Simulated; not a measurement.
An input:

```yaml
crystal:
  lattice:
    - [-1.8310000317, 1.8310000317, 1.8310000317]
    - [1.8310000317, -1.8310000317, 1.8310000317]
    - [1.8310000317, 1.8310000317, -1.8310000317]
  atoms:
    - { symbol: Ga, position: [0.0, 0.0, 0.0] }
hamiltonian:
  xc: blyp
  pseudopotentials:
    kind: paw
    paw:
      Ga: "pseudopotentials/Ga.paw"
basis:
  ecutwfc: 420
  fft_grid_basis: typed
kpoints:
  mp_grid: { grid: [14, 14, 14], shift: [0, 0, 0] }
magnetization:
  spin_polarized: false
scf:
  occupations: { method: fermi_dirac, width: 0.1 }
  lower_state_search: "off"
output:
  stress: true
```

Terminal output

```
Engine: dft, x86_64-unknown-linux-gnu
Pseudopotentials: kind: paw
Pseudopotential: Ga, paw, valence charge 13, recommended cutoff 420 eV (normal) 
Functional definition: BLYP
  parameter beta = 0.0042
  parameter a = 0.04918
  parameter b = 0.132
  parameter c = 0.2533
  parameter d = 0.349
  exchange = b88_x(beta = beta)
  correlation = lyp_c(a = a, b = b, c = c, d = d)
Crystal: 1 atoms, lattice volume = 24.554 Å³
Basis set: ecut = 420 eV, 459 PW (Γ), exchange–correlation on 48×48×48 points (8 copies of the dense FFT grid, shifted against one another)
Bands: 11, of which v1, the nominal top of the filled ones, is band 7 counted from 1 (6 counted from 0)
Symmetry: 48 space group operations
Space group: Im-3m (ITA 229), of the structure as read, at distance tolerance 2.9e-5 Å
k-points: 104 of 2744
Non-local potential: Ga, projectors of the file, l = 0: 2, l = 1: 2, l = 2: 3, l = 3: 1
PAW form: soft (Blöchl's): semilocal exchange-correlation on the pseudo side does not see the compensation charge
PAW frozen core: Ga, regenerated for the run's functional, and the local potential with it (the file was generated under x = pbe(κ = 0.804, μ = 0.2195149727645171), c = pbe(β = 0.06672455060314922))
PAW one-centre angular grid: Ga, 590 points (default); XC on 64 Gauss nodes
Initial density: superposition of atomic densities (neutral atoms: chi_scale 0, normalization atom), corrected by the library's trained network
Initial wavefunctions: pseudopotential atomic-orbital guess
Functional: x = b88, c = lyp
SCF iter   1: F=—  HF=-3792.756613 eV  |F-HF|=—  |Δ(HF+E_count)|=         —  Δρ=7.44e-3  dr2=8.95e-3  ethr=1.77e-3  ⟨swp⟩=5.2  Hψ=6661  notcnv=0
SCF iter   2: F=—  HF=-3792.755445 eV  |F-HF|=—  |Δ(HF+E_count)|=   1.17e-3  Δρ=4.60e-3  dr2=4.08e-3  ethr=6.88e-5  ⟨swp⟩=1.0  Hψ=1977  notcnv=0
SCF iter   3: F=—  HF=-3792.755295 eV  |F-HF|=—  |Δ(HF+E_count)|=   1.50e-4  Δρ=6.80e-4  dr2=1.23e-4  ethr=3.14e-5  ⟨swp⟩=1.9  Hψ=1215  notcnv=0
SCF iter   4: F=—  HF=-3792.755323 eV  |F-HF|=—  |Δ(HF+E_count)|=   2.85e-5  Δρ=2.16e-4  dr2=1.08e-5  ethr=9.48e-7  ⟨swp⟩=2.6  Hψ=1585  notcnv=0
SCF iter   5: F=—  HF=-3792.755333 eV  |F-HF|=—  |Δ(HF+E_count)|=   9.53e-6  Δρ=1.05e-4  dr2=1.37e-6  ethr=8.28e-8  ⟨swp⟩=2.0  Hψ=1787  notcnv=0
SCF iter   6: F=—  HF=-3792.755333 eV  |F-HF|=—  |Δ(HF+E_count)|=   6.75e-8  Δρ=2.05e-5  dr2=7.71e-8  ethr=7.69e-10  ⟨swp⟩=2.8  Hψ=4322  notcnv=0
SCF iter   7: F=-3792.755333 eV  HF=-3792.755333 eV  |F-HF|=2.45e-8  |Δ(HF+E_count)|=   2.44e-8  Δρ=7.98e-6  dr2=1.10e-8  ethr=5.93e-10  ⟨swp⟩=3.9  Hψ=3476  notcnv=0
SCF 1 converged in 7 iterations: F = -3792.755333 eV  dr2 = 1.10e-8
SCF converged after 7 iterations
Free energy (F): -3792.755333 eV
Harris-Foulkes:  -3792.755333 eV  (|F-HF|=2.45e-8)
Internal energy: -3792.738962 eV  (E = F + TS)
E sigma→0 (E₀):  -3792.747147 eV
Entropy (-TS):   -0.016370 eV (-16.370 meV/atom)
Fermi energy:    7.034797 eV
--- Per-component energies (eV) ---
  E_band       = -68.853407
  E_kinetic    = 113.371820
  E_local      = -1959.821799  (includes V_loc(G=0)·N_el)
  E_nonlocal   = 415.946643
  E_hartree    = 909.162957
  E_xc         = -67.908098
  E_vxc        = -55.753334  (∫ρ·V_xc dr)
  E_paw        = -1994.301117  (= ΣΔE_a)
  E_vpaw       = -400.923182  (= ΣTr[D̂ρ^β])
  E_aug_tail   = -0.000108  (compensation charges beyond the density's cutoff)
  E_ewald      = -1209.205397
  E_core_change = 0.016136  (= ΣΔE_core)
  E_smearing   = -0.016370  (= −TS)
  E_closure    = -0.000000  (closes the sum)
  Σ components = -3792.755333   (vs F -3792.755333, Δ=0.00e0)
--- Stress (GPa, compression-positive) ---
       -2.469217      -0.000000      -0.000000
        0.000000      -2.469217      -0.000000
        0.000000       0.000000      -2.469217
  P = ⅓ Tr σ = -2.4692 GPa (-24.692 kbar)
```

Launched by

```sh
dft run input.yaml --threads 2 --pin off --max-ram 5120MiB --backend cpu --events-out ev --progress --plain --runs-dir out
```

On 2 threads of Intel(R) Xeon(R) Platinum 8488C (Sapphire Rapids) (shared host) this took about 1.1 s of wall time and 1.7 s of CPU time.
